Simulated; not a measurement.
## (10−10) slab of wurtzite AgI, 13.2 Å thick as cut, bare faces

PAW, plane waves, no spin–orbit coupling unless named; atoms relaxed with PBEsol, the curve by HSE06. The curve holds the local part of the PAW potentials, so its shape inside matter depends on the files.

```xyz
16
Lattice="0.0000 0.0000 7.4539 4.5599 0.0000 0.0000 0.0000 26.1633 0.0000" Properties=species:S:1:pos:R:3 pbc="T T T"
Ag    0.0047    7.7556    7.2225
Ag    2.2850   11.7502    7.4350
Ag    0.0061   15.7373    7.4201
Ag    2.2804   18.6997    0.4096
Ag    2.2806    7.4556    4.1362
Ag    0.0067   10.4190    3.6930
Ag    2.2860   14.4050    3.7089
Ag    0.0057   18.3993    3.4964
I     0.0010    7.8306    2.6622
I     2.2863   11.7668    2.7725
I     0.0058   15.7104    2.7618
I     2.2851   19.8117    2.8511
I     2.2844    6.3432    6.5777
I     0.0053   10.4443    6.4893
I     2.2858   14.3888    6.5010
I     0.0009   18.3255    6.3900
```

Planar mean of the electrostatic potential energy along the normal, from the vacuum level:

(z (Å), v (eV)): (0.00, 0.00), (0.29, 0.00), (0.73, 0.00), (1.02, 0.00), (1.31, 0.00), (1.74, 0.00), (2.03, 0.00), (2.33, 0.00), (2.76, 0.00), (3.05, 0.00), (3.34, 0.00), (3.78, -0.01), (4.07, -0.03), (4.36, -0.07), (4.80, -0.26), (5.09, -0.61), (5.38, -1.47), (5.81, -3.03), (6.10, -3.34), (6.40, -3.91), (6.69, -5.75), (7.12, -9.67), (7.41, -10.55), (7.70, -10.10), (8.14, -8.01), (8.43, -5.82), (8.72, -3.48), (9.16, -2.01), (9.45, -2.80), (9.74, -4.81), (10.17, -6.78), (10.47, -7.28), (10.76, -8.07), (11.19, -8.93), (11.48, -7.97), (11.77, -7.18), (12.21, -6.09), (12.50, -4.41), (12.79, -2.50), (13.23, -2.03), (13.52, -3.42), (13.81, -5.41), (14.24, -6.92), (14.54, -7.54), (14.83, -8.55), (15.26, -8.59), (15.55, -7.58), (15.84, -7.03), (16.28, -5.67), (16.57, -3.70), (16.86, -2.19), (17.30, -2.65), (17.59, -4.68), (17.88, -7.05), (18.31, -9.59), (18.61, -10.47), (18.90, -10.31), (19.33, -7.04), (19.62, -4.61), (19.91, -3.50), (20.20, -3.23), (20.64, -2.06), (20.93, -0.92), (21.22, -0.38), (21.66, -0.10), (21.95, -0.04), (22.24, -0.02), (22.67, -0.01), (22.97, 0.00), (23.26, 0.00), (23.69, 0.00), (23.98, 0.00), (24.27, 0.00), (24.71, 0.00), (25.00, 0.00), (25.29, 0.00), (25.73, 0.00), (26.02, 0.00)

(1) How far below the vacuum level do the top filled and the lowest empty level lie, by each functional?

## Answers

(1) PBEsol: 5.43 and 3.93 eV (gap 1.49 eV, a 4×6×1 mesh); HSE06: 6.12 and 3.44 eV (gap 2.68 eV, a 3×4×1 mesh); r²SCAN: 5.65 and 3.61 eV (gap 2.04 eV, a 3×4×1 mesh). Either level can be a surface state and not a band edge of the crystal.

Wall-clock times: PBEsol single point (4 atoms), 3.3 s; r2SCAN single point (2 runs, 4 to 16 atoms), 4.7 to 4.8 s each; PBEsol relaxation (16 atoms), 23 s; HSE06 single point (2 runs, 4 to 16 atoms), 43 s to 1.7 min each. They ran on one NVIDIA GB300 GPU, with 8 threads of Arm Neoverse V2. Launch command: `dft run in.yaml --threads 8 --pin off --max-ram 118750MiB --runs-dir r --events-out ev --progress --plain --backend cuda --devices 0,`. Each time covers all that its run computed. The hosts were shared with other jobs. The program was a development build.
